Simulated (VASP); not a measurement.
Crystal: GaO2.

```xyz
6
Lattice="3.6179 0.0000 0.0000 0.0000 4.7448 0.0000 -2.9922 0.0000 4.7761" Properties=species:S:1:pos:R:3 pbc="T T T"
Ga   -1.4961    2.3724    2.3881
Ga    0.0000    0.0000    0.0000
O    -1.4811    0.9462    3.8085
O     0.6108    3.3185    3.3556
O     0.0150    1.4262    1.4205
O     2.1069    3.7986    0.9676
```

The cell was built by a generator and needn't be a form met in nature.

- Program: VASP 6.6.1
- Task: relaxation of the atoms
- Functional: PBEsol
- Potentials or basis: VASP PAW PBE potentials, release 64 (Ga_d, O)
- Cutoff: 520 eV
- k mesh: 7 × 5 × 5
- Occupations: gaussian, width 0.05 eV
- Spin: no spin polarisation

At the start: pressure -23.0 GPa; volume 13.66 Å³/atom.

Where does the relaxation end?

Over 10 steps the energy falls by 17.2 meV/atom; space group P2_1/c (No. 14, to 0.05 Å).

The path:
```csv
step,energy change (eV),largest force (eV/Å),pressure (GPa)
1,0.0000,0.2466,-23.02
2,-0.0111,0.2212,-22.72
3,-0.0375,0.1609,-21.82
4,-0.0599,0.1734,-19.67
5,-0.0750,0.1414,-19.27
6,-0.1019,0.0344,-17.66
7,-0.1027,0.0312,-17.04
8,-0.1030,0.0211,-17.27
9,-0.1030,0.0226,-17.21
10,-0.1033,0.0167,-17.01
```

Final structure:
```cif
data_structure
_symmetry_space_group_name_H-M 'P 1'
_symmetry_Int_Tables_number 1
_cell_length_a 3.6179
_cell_length_b 4.7448
_cell_length_c 5.6360
_cell_angle_alpha 90.000
_cell_angle_beta 122.067
_cell_angle_gamma 90.000
_cell_volume 81.99
loop_
_atom_site_label
_atom_site_type_symbol
_atom_site_fract_x
_atom_site_fract_y
_atom_site_fract_z
_atom_site_occupancy
Ga1 Ga 0.00000 0.50000 0.50000 1
Ga2 Ga 0.00000 0.00000 0.00000 1
O1 O 0.20321 0.22344 0.80578 1
O2 O 0.79679 0.72344 0.69422 1
O3 O 0.20321 0.27656 0.30578 1
O4 O 0.79679 0.77656 0.19421 1
```

Caveat: the PAW data sets were made with another functional, which shifts forces and pressure a little.

Timing: the PBEsol relaxation behind this (6 atoms in its input) took 7.7 min of wall time on one MPI rank of Intel Xeon 6975P-C (Granite Rapids). The command was `mpirun -np 1 vasp_std > vasp.out`. The host was shared with other jobs.
